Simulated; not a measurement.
An input:

```yaml
crystal:
  lattice:
    - [2.4728456167, 0.0, 0.0]
    - [0.0, 2.4728456167, 0.0]
    - [0.0, 0.0, 2.4728456167]
  atoms:
    - { symbol: Re, position: [0.0, 0.0, 0.0] }
hamiltonian:
  xc: pbe
  pseudopotentials:
    kind: paw
    paw:
      Re: "pseudopotentials/Re.paw"
basis:
  ecutwfc: 420
  fft_grid_basis: typed
kpoints:
  mp_grid: { grid: [14, 14, 14], shift: [0, 0, 0] }
magnetization:
  spin_polarized: false
scf:
  occupations: { method: fermi_dirac, width: 0.1 }
  lower_state_search: "off"
output:
  stress: true
```

Output

```
Engine: dft, x86_64-unknown-linux-gnu
Pseudopotentials: kind: paw
Pseudopotential: Re, paw, valence charge 15, recommended cutoff 420 eV (normal) 
Functional definition: PBE
  parameter kappa = 0.804
  parameter beta = 0.06672455060314922
  exchange = pbe_x(kappa = kappa, mu = beta*pi^2/3)
  correlation = pbe_c(beta = beta)
Crystal: 1 atoms, lattice volume = 15.121 Å³
Basis set: ecut = 420 eV, 305 PW (Γ)
Bands: 12, of which v1, the nominal top of the filled ones, is band 8 counted from 1 (7 counted from 0)
Symmetry: 48 space group operations
Space group: Pm-3m (ITA 221), of the structure as read, at distance tolerance 2.5e-5 Å
k-points: 120 of 2744
Non-local potential: Re, projectors of the file, l = 0: 3, l = 1: 2, l = 2: 2, l = 3: 1
PAW form: soft (Blöchl's): semilocal exchange-correlation on the pseudo side does not see the compensation charge
PAW one-centre angular grid: Re, 590 points (default); XC on 64 Gauss nodes
Initial density: superposition of atomic densities (neutral atoms: chi_scale 0, normalization atom), corrected by the library's trained network
Initial wavefunctions: pseudopotential atomic-orbital guess
Functional: x = pbe(κ = 0.804, μ = 0.2195149727645171), c = pbe(β = 0.06672455060314922)
SCF iter   1: F=—  HF=-10866.467835 eV  |F-HF|=—  |Δ(HF+E_count)|=         —  Δρ=4.07e-3  dr2=7.55e-4  ethr=1.77e-3  ⟨swp⟩=5.0  Hψ=8192  notcnv=0
SCF iter   2: F=—  HF=-10866.467851 eV  |F-HF|=—  |Δ(HF+E_count)|=   1.65e-5  Δρ=2.50e-3  dr2=3.04e-4  ethr=5.04e-6  ⟨swp⟩=1.4  Hψ=2520  notcnv=0
SCF iter   3: F=—  HF=-10866.468054 eV  |F-HF|=—  |Δ(HF+E_count)|=   2.03e-4  Δρ=2.58e-4  dr2=8.22e-6  ethr=2.03e-6  ⟨swp⟩=2.4  Hψ=1739  notcnv=0
SCF iter   4: F=—  HF=-10866.468052 eV  |F-HF|=—  |Δ(HF+E_count)|=   2.66e-6  Δρ=8.76e-5  dr2=2.80e-7  ethr=5.48e-8  ⟨swp⟩=2.1  Hψ=1868  notcnv=0
iter 5 did not close the SCF: its close was put off for the readings that it lacked (scf_convergence_deferred on its scf_iter line)
SCF iter   5: F=-10866.468052 eV  HF=-10866.468052 eV  |F-HF|=2.05e-8  |Δ(HF+E_count)|=   1.05e-7  Δρ=2.20e-5  dr2=3.37e-8  ethr=1.87e-9  ⟨swp⟩=2.0  Hψ=2325  notcnv=0
SCF iter   6: F=-10866.468052 eV  HF=-10866.468052 eV  |F-HF|=8.48e-10  |Δ(HF+E_count)|=   1.15e-8  Δρ=5.72e-6  dr2=1.85e-9  ethr=2.25e-10  ⟨swp⟩=2.0  Hψ=5067  notcnv=0
SCF 1 converged in 6 iterations: F = -10866.468052 eV  dr2 = 1.85e-9
SCF converged after 6 iterations
Free energy (F): -10866.468052 eV
Harris-Foulkes:  -10866.468052 eV  (|F-HF|=8.48e-10)
Internal energy: -10866.434933 eV  (E = F + TS)
E sigma→0 (E₀):  -10866.451492 eV
Entropy (-TS):   -0.033119 eV (-33.119 meV/atom)
Fermi energy:    23.814193 eV
--- Per-component energies (eV) ---
  E_band       = -82.707771
  E_kinetic    = 546.640890
  E_local      = -850.895181  (includes V_loc(G=0)·N_el)
  E_nonlocal   = 51.315411
  E_hartree    = 310.282371
  E_xc         = -404.837747
  E_vxc        = -305.264887  (∫ρ·V_xc dr)
  E_paw        = -8660.228225  (= ΣΔE_a)
  E_vpaw       = -145.068254  (= ΣTr[D̂ρ^β])
  E_aug_tail   = -0.000075  (compensation charges beyond the density's cutoff)
  E_ewald      = -1858.712377
  E_smearing   = -0.033119  (= −TS)
  E_closure    = 0.000000  (closes the sum)
  Σ components = -10866.468052   (vs F -10866.468052, Δ=0.00e0)
--- Stress (GPa, compression-positive) ---
       43.076121       0.000000       0.000000
        0.000000      43.076121       0.000000
        0.000000       0.000000      43.076121
  P = ⅓ Tr σ = 43.0761 GPa (430.761 kbar)
```

Command:

```sh
dft run input.yaml --threads 1 --pin off --max-ram 3584MiB --backend cpu --events-out ev --progress --plain --runs-dir out
```

On 1 thread of Intel(R) Xeon(R) Platinum 8259CL CPU @ 2.50GHz (Skylake/Cascade Lake) (shared host) this took about 2.4 s of wall time and 2.3 s of CPU time.
